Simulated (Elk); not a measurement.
Input and output for bcc Zr (100), 5 layers: DFT, PBE, all-electron APW+lo, core hole, Dirac cores, scalar-relativistic bands (Elk 11.2.3 with local patches). This run: hole of 0.5 electron in 3d of the middle layer.

The slab is cut from a bulk crystal relaxed on PAW files (its atoms may have been relaxed since), whose type needn't be the stable one.

Command: `OMP_NUM_THREADS=2 elk` It took 30 s on 2 threads of Intel(R) Xeon(R) 6975P-C (Granite Rapids), on a shared host, peak memory 0.16 GiB.

```
tasks
  0

xctype
  20

rgkmax
  7.0

gmaxvr
  12.0

lmaxapw
  8

lmaxo
  6

lmaxi
  3

nrmtscf
  1.5

nempty
  6

epspot
  1e-06

epsengy
  1e-05

maxscl
  120

lradstp
  4

swidth
  0.00367

tshift
  .false.

sppath
  './'

avec
  6.76114985884 0.00000000000 0.00000000000
  0.00000000000 6.76114985884 0.00000000000
  0.00000000000 0.00000000000 38.08875285012

atoms
  2
  'Zr.in'
  4
  -0.000000000000 0.000000000000 0.328020426353   0.000 0.000 0.000
  0.500000000000 0.500000000000 0.412453104804   0.000 0.000 0.000
  0.500000000000 0.500000000000 0.587546899976   0.000 0.000 0.000
  0.000000000000 0.000000000000 0.671979569183   0.000 0.000 0.000
  'Zr_h1.in'
  1
  0.000000000000 0.000000000000 0.499999999685   0.000 0.000 0.000

ngridk
  9 9 1
```

Zr_h1.in (head):

```
 'Zr_h1'    : spsymb
  -40.0000    : spzn
  0.316228E-06    2.6000    45.9575    600    : rminsp, rmt, rmaxsp, nrmt
  14                                        : nstsp
   1   0   1   2.00000  T    : nsp, lsp, ksp, occsp, spcore
   2   0   1   2.00000  T
   2   1   1   2.00000  T
   2   1   2   4.00000  T
   3   0   1   2.00000  T
   3   1   1   2.00000  T
   3   1   2   4.00000  T
   3   2   2   4.00000  T
   3   2   3   5.50000  T
   4   0   1   2.00000  F
   4   1   1   2.00000  F
   4   1   2   4.00000  F
   4   2   2   2.50000  F
   5   0   1   2.00000  F
```

INFO.OUT (atomic units):

```
┌─────────────────────────┐
│ Elk code version 11.2.3 │
└─────────────────────────┘
All units are atomic (Hartree, Bohr, etc.)
┌─────────────────────────────────────────────────┐
│ Ground-state run starting from atomic densities │
└─────────────────────────────────────────────────┘
Lattice vectors :
   6.761149859       0.000000000       0.000000000
   0.000000000       6.761149859       0.000000000
   0.000000000       0.000000000       38.08875285
Reciprocal lattice vectors :
  0.9293072093       0.000000000       0.000000000
   0.000000000      0.9293072093       0.000000000
   0.000000000       0.000000000      0.1649616970
Unit cell volume      :    1741.156774
Brillouin zone volume :   0.1424628828
Muffin-tin inner radius fraction :   0.1000000000E-01
Nuclei treated as point charges
Species : 1 (Zr)
 parameters loaded from : Zr.in
 name : zirconium
 nuclear charge    :   -40.00000000
 electronic charge :    40.00000000
 atomic mass :    166291.1793
 muffin-tin radius :    2.600000000
 number of radial points in muffin-tin :    897
 inner part over the whole radius :   0.9418497626E-02
 number on inner part of muffin-tin    :    641
 approximate nuclear radius :   0.8202877663E-04
 number of mesh points to nuclear radius :    328
 atomic positions (lattice), magnetic fields (Cartesian) :
  1 :   0.00000000  0.00000000  0.32802043    0.00000000  0.00000000  0.00000000
  2 :   0.50000000  0.50000000  0.41245310    0.00000000  0.00000000  0.00000000
  3 :   0.50000000  0.50000000 -0.41245310    0.00000000  0.00000000  0.00000000
  4 :   0.00000000  0.00000000 -0.32802043    0.00000000  0.00000000  0.00000000
Species : 2 (Zr_h1)
 parameters loaded from : Zr_h1.in
 name : zirconium
 nuclear charge    :   -40.00000000
 electronic charge :    40.00000000
 atomic mass :    166291.1793
 muffin-tin radius :    2.600000000
 number of radial points in muffin-tin :    897
 inner part over the whole radius :   0.9418497626E-02
 number on inner part of muffin-tin    :    641
 approximate nuclear radius :   0.8202877663E-04
 number of mesh points to nuclear radius :    328
 atomic positions (lattice), magnetic fields (Cartesian) :
  1 :   0.00000000  0.00000000  0.50000000    0.00000000  0.00000000  0.00000000
Total number of atoms per unit cell :    5
Total muffin-tin volume :    368.1108832
 ratio of muffin-tin to unit cell volume :   0.2114174259
Spin treatment :
 spin-unpolarised
Number of Bravais lattice symmetries :   16
Number of crystal symmetries         :   16
Crystal has inversion symmetry
Real symmetric eigensolver will be used
k-point grid :      9     9     1
k-point offset :    0.000000000       0.000000000       0.000000000
k-point set is reduced with full crystal symmetry group
Total number of k-points :       15
Muffin-tin radius times maximum |G+k| :    7.000000000
 using average radius
Maximum |G+k| for APW functions       :    2.692307692
Maximum (1/2)|G+k|²                   :    3.624260355
Maximum |G| for potential and density :    12.00000000
Constant for pseudocharge density :    8
 order of it for each species :   15  15
 order of it for pair densities of each species (exact exchange by exxq0 0: 15) :   10  10
Radial integration step length :    4
G-vector grid sizes :     27    27   147
Number of G-vectors :    50717
Maximum angular momentum used for
 APW functions            :    8
 outer part of muffin-tin :    6
 inner part of muffin-tin :    3
Total nuclear charge    :   -200.0000000
Total core charge       :    139.5000000
Total valence charge    :    60.50000000
Total excess charge     :    0.000000000
Total electronic charge :    200.0000000
Effective Wigner radius, rₛ :    1.276163808
Number of empty states         :     30
Total number of valence states :     61
Total number of core states    :    140
Third-order local-orbitals added for an l without core states : T
Total number of local-orbitals :     65
Exchange-correlation functional :     20     0     0
 Perdew-Burke-Ernzerhof, Phys. Rev. Lett. 77, 3865 (1996)
 gradient requirement :    1
 generalised gradient approximation (GGA)
Smearing type :    3
 Fermi-Dirac
Smearing width :   0.3670000000E-02
Effective electronic temperature (K) :    1158.894341
Mixing type :    3
 Broyden mixing, J. Phys. A: Math. Gen. 17, L317 (1984)
Kohn-Sham potential initialised from atomic data
┌──────────────────────────────┐
│ Self-consistent loop started │
└──────────────────────────────┘
┌─────────────────┐
│ Loop number : 1 │
└─────────────────┘
Energies :
 Fermi                       :    -0.58760324064872E-01
 sum of occupied eigenvalues :     -10735.246109215
 electron kinetic            :      18577.247813546
 core electron kinetic       :      18243.996010841
 Coulomb                     :     -36008.765720827
 Coulomb potential           :     -28418.053379741
 nuclear-nuclear             :      3667.7064497275
 electron-nuclear            :     -50958.337293629
 Hartree                     :      11281.865123074
 Madelung                    :     -21799.739030957
 xc potential                :     -894.44054301968
 exchange                    :     -560.83682187778
 correlation                 :     -10.237551076662
 electron entropic           :    -0.78830744022904E-02
 total energy                :     -18002.600163310
Density of states at Fermi energy :    175.6965065
 (states/Hartree/unit cell)
Estimated indirect band gap :   0.3377941557E-02
 from k-point 6 to k-point 6
Estimated direct band gap   :   0.3377941557E-02
 at k-point 6
[... lines left out ...]
 sum of occupied eigenvalues :     -10733.820525119
 electron kinetic            :      18575.632546171
 core electron kinetic       :      18242.052793030
 Coulomb                     :     -36009.228710933
 Coulomb potential           :     -28435.706488873
 nuclear-nuclear             :      3667.7064497275
 electron-nuclear            :     -50941.590112271
 Hartree                     :      11264.654951611
 Madelung                    :     -21791.375466497
 xc potential                :     -873.74658241669
 exchange                    :     -560.80133773550
 correlation                 :     -10.234457408841
 electron entropic           :    -0.80683134347720E-02
 total energy                :     -18004.640028220
Density of states at Fermi energy :    178.8976336
 (states/Hartree/unit cell)
Estimated indirect band gap :   0.2209850490E-02
 from k-point 7 to k-point 6
Estimated direct band gap   :   0.7423118404E-02
 at k-point 11
Charges :
 core                        :    139.5000000
 valence                     :    60.50000000
 interstitial                :    10.25723053
 muffin-tins (core leakage)
  species : 1 (Zr)
   atom 1                    :    37.23576280     (  0.1793393047E-05)
   atom 2                    :    38.42177979     (  0.1872239039E-05)
   atom 3                    :    38.42177979     (  0.1872239039E-05)
   atom 4                    :    37.23576280     (  0.1793393047E-05)
  species : 2 (Zr_h1)
   atom 1                    :    38.42768428     (  0.7523171632E-06)
 total in muffin-tins        :    189.7427695
 total calculated charge     :    200.0002169
 total charge                :    200.0000000
 error                       :   0.2169296918E-03
RMS change in Kohn-Sham potential (target) :   0.6640151609     (  0.1000000000E-05)
Absolute change in total energy (target)   :    2.039864910     (  0.1000000000E-04)
[... loops left out ...]
┌──────────────────┐
│ Loop number : 24 │
└──────────────────┘
Energies :
 Fermi                       :     0.76616872905504E-01
 sum of occupied eigenvalues :     -10713.277696624
 electron kinetic            :      18591.286014768
 core electron kinetic       :      18243.756050743
 Coulomb                     :     -36013.020768369
 Coulomb potential           :     -28560.489314582
 nuclear-nuclear             :      3667.7064497275
 electron-nuclear            :     -50824.441789055
 Hartree                     :      11143.714570959
 Madelung                    :     -21732.776111078
 xc potential                :     -744.07439681017
 exchange                    :     -560.85157729383
 correlation                 :     -10.201208888637
 electron entropic           :    -0.10614274337346E-01
 total energy                :     -17992.798154058
Density of states at Fermi energy :    237.5633948
 (states/Hartree/unit cell)
Estimated indirect band gap :   0.1452321839E-02
 from k-point 10 to k-point 11
Estimated direct band gap   :   0.3217889362E-02
 at k-point 4
Charges :
 core                        :    139.5000000
 valence                     :    60.50000000
 interstitial                :    10.31918944
 muffin-tins (core leakage)
  species : 1 (Zr)
   atom 1                    :    37.83853963     (  0.1707508446E-05)
   atom 2                    :    37.99034537     (  0.1747523179E-05)
   atom 3                    :    37.99034537     (  0.1747523179E-05)
   atom 4                    :    37.83853963     (  0.1707508446E-05)
  species : 2 (Zr_h1)
   atom 1                    :    38.02304056     (  0.6676773445E-06)
 total in muffin-tins        :    189.6808106
 total calculated charge     :    200.0001437
 total charge                :    200.0000000
 error                       :   0.1437391361E-03
RMS change in Kohn-Sham potential (target) :   0.6760492121E-07 (  0.1000000000E-05)
Absolute change in total energy (target)   :   0.9200455679E-05 (  0.1000000000E-04)
Convergence targets achieved
┌──────────────────┐
│ Loop number : 25 │
└──────────────────┘
Energies :
 Fermi                       :     0.76616880070743E-01
 sum of occupied eigenvalues :     -10713.277695174
 electron kinetic            :      18591.286013134
 core electron kinetic       :      18243.756050463
 Coulomb                     :     -36013.020768967
 Coulomb potential           :     -28560.489299798
 nuclear-nuclear             :      3667.7064497275
 electron-nuclear            :     -50824.441805021
 Hartree                     :      11143.714586326
 Madelung                    :     -21732.776119068
 xc potential                :     -744.07440850962
 exchange                    :     -560.85157733097
 correlation                 :     -10.201208892535
 electron entropic           :    -0.10614274006147E-01
 total energy                :     -17992.798156331
Density of states at Fermi energy :    237.5633872
 (states/Hartree/unit cell)
Estimated indirect band gap :   0.1452323598E-02
 from k-point 10 to k-point 11
Estimated direct band gap   :   0.3217889933E-02
 at k-point 4
Charges :
 core                        :    139.5000000
 valence                     :    60.50000000
 interstitial                :    10.31918942
 muffin-tins (core leakage)
  species : 1 (Zr)
   atom 1                    :    37.83853954     (  0.1707508716E-05)
   atom 2                    :    37.99034541     (  0.1747523537E-05)
   atom 3                    :    37.99034541     (  0.1747523537E-05)
   atom 4                    :    37.83853954     (  0.1707508716E-05)
  species : 2 (Zr_h1)
   atom 1                    :    38.02304068     (  0.6676777531E-06)
 total in muffin-tins        :    189.6808106
 total calculated charge     :    200.0001437
 total charge                :    200.0000000
 error                       :   0.1437391367E-03
┌──────────────────────────────┐
│ Self-consistent loop stopped │
└──────────────────────────────┘
Wrote STATE.OUT
```

EVALCORE.OUT:

```
Species :    1 (Zr), atom :    1
 n =  1, l =  0, k =  1 :   -654.5071528    
 n =  2, l =  0, k =  1 :   -90.43771229    
 n =  2, l =  1, k =  1 :   -82.76192321    
 n =  2, l =  1, k =  2 :   -79.60657824    
 n =  3, l =  0, k =  1 :   -14.59316231    
 n =  3, l =  1, k =  1 :   -11.73587564    
 n =  3, l =  1, k =  2 :   -11.23351835    
 n =  3, l =  2, k =  2 :   -6.197547368    
 n =  3, l =  2, k =  3 :   -6.105772345    
Species :    1 (Zr), atom :    2
 n =  1, l =  0, k =  1 :   -654.4692747    
 n =  2, l =  0, k =  1 :   -90.40104436    
 n =  2, l =  1, k =  1 :   -82.72510499    
 n =  2, l =  1, k =  2 :   -79.56978904    
 n =  3, l =  0, k =  1 :   -14.55703903    
 n =  3, l =  1, k =  1 :   -11.69974847    
 n =  3, l =  1, k =  2 :   -11.19741338    
 n =  3, l =  2, k =  2 :   -6.161482709    
 n =  3, l =  2, k =  3 :   -6.069715172    
Species :    1 (Zr), atom :    3
 n =  1, l =  0, k =  1 :   -654.4692747    
 n =  2, l =  0, k =  1 :   -90.40104436    
 n =  2, l =  1, k =  1 :   -82.72510499    
 n =  2, l =  1, k =  2 :   -79.56978904    
 n =  3, l =  0, k =  1 :   -14.55703903    
 n =  3, l =  1, k =  1 :   -11.69974847    
 n =  3, l =  1, k =  2 :   -11.19741338    
 n =  3, l =  2, k =  2 :   -6.161482709    
 n =  3, l =  2, k =  3 :   -6.069715172    
Species :    1 (Zr), atom :    4
 n =  1, l =  0, k =  1 :   -654.5071528    
 n =  2, l =  0, k =  1 :   -90.43771229    
 n =  2, l =  1, k =  1 :   -82.76192321    
 n =  2, l =  1, k =  2 :   -79.60657824    
 n =  3, l =  0, k =  1 :   -14.59316231    
 n =  3, l =  1, k =  1 :   -11.73587564    
 n =  3, l =  1, k =  2 :   -11.23351835    
 n =  3, l =  2, k =  2 :   -6.197547368    
 n =  3, l =  2, k =  3 :   -6.105772345    
Species :    2 (Zr_h1), atom :    1
 n =  1, l =  0, k =  1 :   -654.9275459    
 n =  2, l =  0, k =  1 :   -90.88670587    
 n =  2, l =  1, k =  1 :   -83.21010210    
 n =  2, l =  1, k =  2 :   -80.05493870    
 n =  3, l =  0, k =  1 :   -14.90924206    
 n =  3, l =  1, k =  1 :   -12.05358099    
 n =  3, l =  1, k =  2 :   -11.54526360    
 n =  3, l =  2, k =  2 :   -6.523046747    
 n =  3, l =  2, k =  3 :   -6.429414828
```

Elk's basis wasn't converged run by run.
